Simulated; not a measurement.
## One input, then a changed one: YbO (rocksalt type)

First run: DFT, LDA, PAW with the program's default frozen-core files, scalar-relativistic.

Command: `dft run input.yaml --threads 3 --pin off --max-ram 9216MiB --backend cpu --events-out ev --progress --plain --runs-dir out` It took 5.4 s on 3 threads of Arm Neoverse N1, on a shared host, peak memory 0.42 GiB.

```yaml
crystal:
  lattice:
    - [-2.3318981164, 2.3318981164, 0.0]
    - [0.0, 0.0, 4.6637962327]
    - [2.3318981164, 2.3318981164, 0.0]
  atoms:
    - { symbol: Yb, position: [0.0, 0.0, 0.0] }
    - { symbol: Yb, position: [0.5, 0.5, 0.5] }
    - { symbol: O, position: [0.5, 0.0, 0.5] }
    - { symbol: O, position: [0.0, 0.5, 0.0] }
kpoints:
  mp_grid: { grid: [8, 6, 8] }
scf:
  occupations: { method: fermi_dirac, width: 0.02 }
hamiltonian:
  xc: lda
  pseudopotentials: { kind: paw }
output:
  forces: true
  stress: true
  eigenvalues: true
  write_density: true
  write_potential: true
  elf: true
  volumetric_format: npy
```

The cell comes from a relaxation on PAW files under the same functional, begun from a prototype that needn't be the stable phase.

This run: bulk in the slab's orientation.

It converges in 7 SCF iterations at a pressure of -0.02 GPa, cutoff 420 eV.

The input is then changed:

```diff
   occupations: { method: fermi_dirac, width: 0.02 }
+  convergence: { dr2_threshold: 1.0e-09 }
 hamiltonian:
   pseudopotentials: { kind: paw }
+  hubbard: { sites: [{ species: Yb, l: f, u_eff: 2.0 }], double_counting: amf }
 output:
   eigenvalues: true
-  write_density: true
-  write_potential: true
-  elf: true
-  volumetric_format: npy
```

Q: Predict the outcome of the changed run.

A: It converges in 13 SCF iterations at a pressure of -0.04 GPa, cutoff 420 eV. Results part of its log:
```
Warning: output.stress: scf.convergence.dr2_threshold = 1e-9 eV is looser than the 4e-10 eV advised for a printed stress (1e-10 eV for each atom of the cell: 4). What an SCF threshold leaves in a stress goes as its square root, and in the free energy as the threshold itself, and one threshold admits the most on a small cell: of the crystals measured, under no hybrid functional and no lock of the m
SCF 1 converged in 13 iterations: F = -28239.304793 eV  dr2 = 1.58e-10
  greatest PAW one-centre occupation: 0.997 electrons in one spin orbital (limit 2), on the Yb atom at site 1 (counted from 0), in its partial waves of l = 0
SCF converged after 13 iterations
Free energy (F): -28239.304793 eV
Harris-Foulkes:  -28239.304793 eV  (|F-HF|=2.47e-10)
Internal energy: -28239.301912 eV  (E = F + TS)
E sigma→0 (E₀):  -28239.303352 eV
Entropy (-TS):   -0.002881 eV (-0.720 meV/atom)
Fermi energy:    18.562691 eV
--- Per-component energies (eV) ---
  E_band       = 466.677261
  E_kinetic    = 1083.633153
  E_local      = -10404.425705  (includes V_loc(G=0)·N_el)
  E_nonlocal   = 1196.487907
  E_hartree    = 4516.893350
[... lines left out ...]
  atom   1  Yb     0.00000000    -0.00000000    -0.00000000
  atom   2  Yb    -0.00000000    -0.00000000    -0.00000000
  atom   3  O     -0.00000000    -0.00000000     0.00000000
  atom   4  O     -0.00000000    -0.00000000     0.00000000
  max |Σ_I F_I| component: 1.97e-29 eV/Å
--- Stress (GPa, compression-positive) ---
       -0.025130       0.000000       0.000000
        0.000000      -0.025130      -0.000000
        0.000000       0.000000      -0.063311
  P = ⅓ Tr σ = -0.0379 GPa (-0.379 kbar)
--- Band table (eV; the first three rows and the last of 60) ---
  k-point 0: bands = ["-32.8142", "-32.6911", "-5.9001", "-5.2059", "-5.2059", "-4.7745", "-4.7722", "-4.7722", "-1.3872", "-1.0858", "13.4965", "13.8817", "13.8817", "13.9191", "13.9195", "13.9195", "17.3361", "17.9093", "18.0833", "18.1478", "18.1678", "18.1678", "18.2329", "18.2780", "18.2780", "18.2788", "18.4901", "18.4901", "18.6058", "18.6068", "18.6068", "18.8078", "21.0491", "21.0491", "21.0500", "23.7625"]
  k-point 1: bands = ["-32.8049", "-32.6912", "-5.8506", "-5.3820", "-5.1739", "-5.0205", "-4.8087", "-4.7717", "-1.1154", "-0.8848", "13.4420", "13.4731", "13.4796", "13.6988", "13.7091", "13.8736", "17.6465", "17.9012", "18.0816", "18.1430", "18.1672", "18.1730", "18.2333", "18.2385", "18.2514", "18.2742", "18.4414", "18.4949", "18.5289", "18.5513", "18.7039", "19.4337", "20.9501", "21.2521", "21.5462", "24.0555"]
  k-point 2: bands = ["-32.7806", "-32.6933", "-5.7504", "-5.7116", "-5.5189", "-5.0888", "-4.9105", "-4.7780", "-0.5588", "-0.4446", "12.5293", "12.6479", "13.2444", "13.2749", "13.4233", "13.7432", "17.8925", "17.9479", "18.0791", "18.1202", "18.1601", "18.1710", "18.1885", "18.1917", "18.2401", "18.2647", "18.3517", "18.3855", "18.3986", "18.4370", "19.7546", "20.6722", "20.8612", "21.8306", "22.7793", "23.6774"]
  k-point 59: bands = ["-32.6907", "-32.6907", "-5.5620", "-5.5620", "-5.5620", "-5.5620", "-5.5099", "-5.5099", "-0.3887", "-0.3887", "12.4365", "12.4365", "13.4544", "13.4544", "13.4544", "13.4544", "18.0288", "18.0288", "18.0288", "18.0288", "18.1522", "18.1522", "18.1522", "18.1522", "18.2321", "18.2321", "18.2558", "18.2558", "18.2579", "18.2579", "21.2810", "21.2810", "21.2810", "21.2810", "25.1066", "25.1066"]
Occupation matrices written to <dir>
```
